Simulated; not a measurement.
Method: r2SCAN, no spin polarisation; PAW, plane waves to 500 eV, 5×5×2 (shifted by 0.5, 0, 0 steps) mesh, fermi-dirac occupations (width 0.1 eV), atoms fixed.

Computed maps in the lattice plane spanned by a (left to right, 3.67 Å, 11 points from zero) and b (bottom to top, 3.74 Å, 11 points from zero), 91° apart, at height 0.488 along c. The fields are smooth PAW ones with compensation charges, not the true ones near nuclei.

Valence density. Digits on a logarithmic scale: 0 up to 0.03 e/Å³, each further digit a factor of 1.6, 9 from 1.3 e/Å³ up:
```
67997545555
79999756665
89999767776
79999756765
57887545665
55665456787
75554468999
86555579999
75554479999
65444468998
55665446776
```

**Question.** The cell is LuIO. Which atoms lie within 0.2 Å of this plane, and where (fractions of a and b)?

**Answer.** O at (0.79, 0.24), O at (0.22, 0.74). The whole cell:
```
Lu I O
1.0
     3.66449   -0.02968   -0.10259
    -0.02968    3.74132    0.09709
    -0.24431    0.23122    9.02771
Lu I O
2 2 2
Direct
  0.71925 0.73236 0.38345
  0.25500 0.25477 0.60954
  0.24911 0.26903 0.17275
  0.75970 0.68041 0.81883
  0.78513 0.23730 0.48822
  0.22202 0.74324 0.48153
```

Origin: a known structure type with other elements, at an estimated volume, so it need not be a known compound. Caveats: atoms or cell far from equilibrium.

Timing: the run behind this (6 atoms in its input) took 2.5 min on one thread (processor not recorded). The program was a development build.
